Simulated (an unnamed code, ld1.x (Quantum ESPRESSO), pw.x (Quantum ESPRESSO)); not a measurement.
**What a changed setting does to a pw.x run (sc Ir)**

Potential: PAW, ld1.x (Quantum ESPRESSO) 7.5, PBE; core [Xe] 4f14, reference 5d7 6s2 6p0; waves: 6s (bound): rcut 1.70, rcutus 2.35 bohr; 6s channel at 3.95 Ry: rcut 1.70, rcutus 2.35 bohr; 6p (bound, empty): rcut 2.95, rcutus 3.50 bohr; 6p channel at 1.1 Ry: rcut 2.95, rcutus 3.50 bohr; 5d (bound): rcut 1.45, rcutus 1.95 bohr; 5d channel at -0.07 Ry: rcut 1.45, rcutus 1.95 bohr; local part: all-electron potential smoothed inside 2.20 bohr (lloc = -1); core correction: Bessel-smoothed model core, default radius (core density twice the valence density); augmentation: GAUSS, radius 1.35 bohr.

The reference run (k-mesh 13³, cutoffs 60/480 Ry, Fermi–Dirac 0.01 Ry, mixing_beta 0.4, conv_thr 1e-9, no spin) gives -0.75 GPa at 16.953 Å³/atom, where all-electron LAPW gives 1.24 GPa. This run, with its own iteration cap, changes occupations to fixed, a wrong or extreme entry chosen on purpose.

```
&control
  calculation='scf', prefix='x', pseudo_dir='./', outdir='./tmp', tstress=.true., disk_io='none'
/
&system
  ibrav=0, nat=1, ntyp=1, ecutwfc=60, ecutrho=480, nbnd=12,
  occupations='fixed'
/
&electrons
  conv_thr=1e-09, mixing_beta=0.4, electron_maxstep=70
/
ATOMIC_SPECIES
Ir 1.0 Ir.UPF
CELL_PARAMETERS angstrom
  2.56890979 0.00000000 0.00000000
  0.00000000 2.56890979 0.00000000
  0.00000000 0.00000000 2.56890979
ATOMIC_POSITIONS crystal
Ir 0.0000 0.0000 0.0000
K_POINTS automatic
13 13 13 0 0 0
```

```bash
pw.x < Ir.scf.in > Ir.scf.out
```

Task: How does the run end?

Result: It stops with "electrons: charge is wrong: smearing is needed".

```
Message from routine setup:
     the system is metallic, specify occupations
     Message from routine setup:
     using ibrav=0 with symmetry is DISCOURAGED, use correct ibrav instead
     lattice parameter (alat)  =       4.8545  a.u.
     unit-cell volume          =     114.4045 (a.u.)^3
     number of electrons       =         9.00
     number of Kohn-Sham states=           12
     kinetic-energy cutoff     =      60.0000  Ry
     charge density cutoff     =     480.0000  Ry
     scf convergence threshold =      1.0E-09
     Exchange-correlation= SLA  PW   PBX  PBC
     number of k points=    84
     iteration #  1     ecut=    60.00 Ry     beta= 0.40
     Error in routine electrons (1):
     charge is wrong: smearing is needed
```

The run took about 3.2 s on one core of a shared host (Neoverse-V1, 32 threads, 247 GiB, load 22).
